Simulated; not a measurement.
# What DFT gives for LuB₂Rh₃

```xyz
6
Lattice="5.4710 0.0078 0.0352 -2.7287 4.7183 0.0714 0.0201 0.0586 3.1459" Properties=species:S:1:pos:R:3 pbc="T T T"
Lu   -2.6114    4.6878    2.9965
Rh    0.0184    4.7314    1.6829
B     1.3634    2.6111    1.6108
Rh   -1.2906    2.5734    1.5195
B    -0.0225    3.2047    3.1906
Rh    2.9530    1.5601    0.0495
```

The numbers come from plane-wave PAW DFT: r2SCAN, no spin polarisation, 500 eV, 4×4×6 Γ-centred k points, fermi-dirac occupations (width 0.1 eV). Nothing was relaxed.

Stress: The pressure is 23.7 GPa (compression positive), so with the atoms held at these fractions the cell would first expand; the forces are large, so a full relaxation may end otherwise. The principal stresses -18.0, 37.2, 51.9 GPa differ, so its shape would change too.
Forces: The largest is on Rh6: 7.69 eV/Å, components (-6.97, 3.00, -1.23). It makes 116° with the line to a nearest neighbour, Rh4 at 2.19 Å.
Electronic structure: It is a metal, with about 3.9 states/eV a cell as the mean within 0.25 eV of the Fermi level, mostly Rh d (65 %) and B p (14 %).
Formation energy: 0.59 eV an atom against the elements' usual phases (free molecules for gases, crystals otherwise, with no correction for O₂ or N₂), so at this geometry it isn't bound against them. Relaxing would lower it.

Origin: a cell with a point defect, so it need not be a known compound. Caveats: many states at the Fermi level without spin polarisation, so a magnetic state may lie lower; the k mesh is coarse if the cell is a metal; atoms or cell far from equilibrium.

Run time, from a saved density: 76 s on 2 threads of Arm Neoverse N1 (shared host), peak memory 0.66 GiB. The time holds forces, stress, DOS, ELF.
